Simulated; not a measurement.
All numbers below come from DFT PBE, scalar-relativistic, plane waves, PAW. All cells share a 420 eV cutoff and Γ-centred k meshes spaced at most about 0.3 Å⁻¹ (about 0.25 or finer for metals, 2π included). No spin polarisation.

These are static total energies at zero pressure.

Problem. Which of these relaxed structures of La3Y2F is the lowest in energy?
1.

```xyz
6
Lattice="4.8249 0.0000 0.0000 -2.4124 4.1785 0.0000 0.0000 0.0000 12.3084" Properties=species:S:1:pos:R:3 pbc="T T T"
La    0.0000    0.0000    3.6374
La    0.0000    0.0000    8.6710
La    0.0000    0.0000    0.0000
Y     0.0000    2.7856    6.1542
Y     2.4124    1.3928    6.1542
F     0.0000    0.0000    6.1542
```

2.

```xyz
6
Lattice="6.0348 0.0000 0.0000 -3.0174 5.2263 0.0000 0.0000 0.0000 6.1256" Properties=species:S:1:pos:R:3 pbc="T T T"
La    0.0000    0.0000    0.0000
La    0.0000    3.4842    0.0000
La    3.0174    1.7421    0.0000
Y     0.0000    3.4842    3.0628
Y     3.0174    1.7421    3.0628
F     0.0000    0.0000    3.0628
```

3.

```xyz
6
Lattice="6.5559 0.0000 0.0000 -3.2779 5.6775 0.0000 0.0000 0.0000 6.0412" Properties=species:S:1:pos:R:3 pbc="T T T"
La   -1.6390    2.8388    0.0000
La    1.6390    2.8388    0.0000
La    3.2779    0.0000    0.0000
Y     3.2779    1.8925    3.0206
Y     0.0000    3.7850    3.0206
F     0.0000    0.0000    3.0206
```

Solution. 2. The next of these, cell 1, lies 0.37 eV/atom higher. Forms: cell 2 P6/mmm; cell 1 P6/mmm; cell 3 P6/mmm. Counting La or Y atoms around F (for each partner element, those within 1.25 times its shortest distance or 1.15 times the sum of covalent radii, where it is the nearest in units of that sum or under 1.3; a plus sign parts groups by distance over the sum of covalent radii; the shortest distance is added where it exceeds 1.18 times the sum of covalent radii): cell 2 has F 2; cell 1 has F 2+6; cell 3 has F 6 from 3.8 Å. All come from invented guesses. The lowest form computed isn't among them: it has space group P4/mmm (No. 123), 30.1 Å³/atom and lies 0.49 eV/atom below the best shown.

Cells relaxed within their symmetry can be saddle points. Some types were kept out of the candidates beforehand, so the set may lack a known form.
